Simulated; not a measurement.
Method: DFT PBE, scalar-relativistic, plane waves, PAW. All cells share a 420 eV cutoff and Γ-centred k meshes spaced at most about 0.3 Å⁻¹ (about 0.25 or finer for metals, 2π included). No spin polarisation in the final relaxations.

These are static total energies at zero pressure. All come from trial cells, and lower structures may exist.

Question: Which of these relaxed structures of Ge5W is the lowest in energy?
A.

```
Ge W
1.0
     4.80669    0.00000    0.00000
    -2.40335    4.16272    0.00000
     0.00000    0.00000    5.25893
Ge W
5 1
Direct
  0.66667 0.33333 0.74034
  0.00000 0.00000 0.00000
  0.66667 0.33333 0.25966
  0.33333 0.66667 0.25966
  0.33333 0.66667 0.74034
  0.00000 0.00000 0.50000
```

B.

```
Ge W
1.0
     5.03731    0.00000    0.00000
    -2.51865    4.36243    0.00000
     0.00000    0.00000    5.25549
Ge W
5 1
Direct
  0.33333 0.66667 0.00000
  0.66667 0.33333 0.00000
  0.50000 0.00000 0.50000
  0.50000 0.50000 0.50000
  0.00000 0.50000 0.50000
  0.00000 0.00000 0.00000
```

C.

```
Ge W
1.0
     3.35650    0.00000    0.00000
     0.00000    3.35650    0.00000
     0.00000    0.00000    9.32141
Ge W
5 1
Direct
  0.50000 0.50000 0.30700
  0.50000 0.50000 0.69300
  0.00000 0.00000 0.14523
  0.00000 0.00000 0.85477
  0.00000 0.00000 0.50000
  0.50000 0.50000 0.00000
```

D.

```
Ge W
1.0
     0.00000    3.78440    3.78440
     3.78440    0.00000    3.78440
     3.78440    3.78440    0.00000
Ge W
5 1
Direct
  0.37429 0.37429 0.87712
  0.37429 0.87712 0.37429
  0.87712 0.37429 0.37429
  0.37429 0.37429 0.37429
  0.75000 0.75000 0.75000
  0.00000 0.00000 0.00000
```

Answer: C. It has space group P4/mmm (No. 123); the next, A, with space group P6/mmm (No. 191), lies 180 meV/atom higher. Counting Ge atoms around W (those within 1.25 times the shortest such distance or 1.15 times the sum of covalent radii; a plus sign parts nearer from farther groups), the lowest has W 10 and the next has W 2+12. The next holds Ge–Ge pairs (shortest 2.53 Å); in the lowest the shortest Ge–Ge distance is 2.71 Å, near bonding range too. Even the lowest lies +0.30 eV/atom against the elements.

Spin–orbit coupling, which can matter for W, is left out. Cells relaxed within their symmetry can be saddle points. Some candidate types were left out of the draw beforehand, so a known form may be missing.

Time and hardware: 4 of the runs behind this (PBE cell relaxation; inputs of 6 atoms) needed 54 s to 12 min of wall time each, on one thread of Intel Xeon at 2.7 GHz. Launch command: `dft run input.yaml --threads 1 --pin off --max-ram 2560MiB --backend cpu --events-out ev --progress --plain --runs-dir out`. The hosts were shared, so the times are rough. The program was a development build.
